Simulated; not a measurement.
## MgZn2O3: relaxed-ion elastic tensor

Computed with DFT PBE, scalar-relativistic, plane waves, PAW. Settings: 420 eV plane-wave cutoff, Γ-centred 12×12×4 mesh, fixed occupations. No spin polarisation.

Relaxed structure:
```
Mg Zn O
1.0
     3.26766    0.00000    0.00000
    -1.63383    2.82988    0.00000
     0.00000    0.00000    7.96474
Mg Zn O
1 2 3
Direct
  0.33333 0.66667 0.33044
  0.00000 0.00000 0.00185
  0.66667 0.33333 0.66663
  0.00000 0.00000 0.25274
  0.66667 0.33333 0.91744
  0.33333 0.66667 0.58091
```

It was reached by relaxing an invented guess, and it needn't be the stable form of this composition.

**Question.** Give the relaxed-ion elastic constants (GPa, Voigt order xx yy zz yz xz xy, on the Cartesian axes of the cell above).

**Answer.**
C11 = 201.5, C12 = 94.4, C13 = 76.7, C14 = -22.7, C22 = 201.5, C23 = 76.7, C24 = 22.7, C33 = 213.7, C44 = 36.5, C55 = 36.5, C56 = -22.7, C66 = 53.5 GPa; the others vanish.

**Question.** Is the crystal stable against homogeneous strain?

**Answer.** Yes: the least eigenvalue of the tensor is 20.8 GPa.

**Question.** And the moduli of a polycrystal (Hill averages)?

**Answer.** B = 124 GPa, G = 43 GPa, E = 115 GPa, ν = 0.34.

Cost: the PBE elastic-constant run behind this (6 atoms in its input) took 10 min of wall time on 4 threads of Arm Neoverse V2, with a peak memory of 0.87 GiB. Command: `dft run input.yaml --threads 4 --pin off --max-ram 8192MiB --backend cpu --events-out ev --progress --plain --runs-dir out`. The host was shared with other jobs. The program was a development build.
